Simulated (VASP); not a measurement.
CdO, 2 atoms in the cell. The structure is cubic, space group Pm-3m (No. 221). Conventional cell: a = 2.745 Å, b = 2.745 Å, c = 2.745 Å, α = 90.00°, β = 90.00°, γ = 90.00°. Around Cd (site symmetry m-3m) lie 8 O at 2.38 Å. Around O (site symmetry m-3m) lie 8 Cd at 2.38 Å. The cell was built by a generator and needn't be a form met in nature.

* Program: VASP 6.6.1
* Task: relaxation of cell and atoms
* Functional: PBE
* Potentials or basis: VASP PAW PBE potentials, release 64 (Cd, O)
* Cutoff: 520 eV
* k mesh: 14 × 14 × 14
* Occupations: gaussian, width 1 eV
* Spin: no spin polarisation
* Target pressure: 45 GPa
* Further INCAR settings: ALGO = Fast; EDIFF = 1e-07; IBRION = 2; EDIFFG = -0.002; NSW = 80; ISIF = 3
* Target pressure: 45 GPa

Potentials or basis: VASP PAW PBE potentials, release 64 (Cd, O).

Launch:

```sh
$ cat potpaw_PBE.64/Cd/POTCAR potpaw_PBE.64/O/POTCAR > POTCAR
$ mpirun -np 1 vasp_std > vasp.out
```

Hardware: 1 thread of Intel(R) Xeon(R) 6975P-C (Granite Rapids), on a shared host.

Question: Estimate the wall time of this run.

Answer: It took 20 s on 1 thread of Intel(R) Xeon(R) 6975P-C (Granite Rapids), on a shared host, peak memory 0.15 GiB. Counts: scf iterations 28, k points 120, ion steps 3.
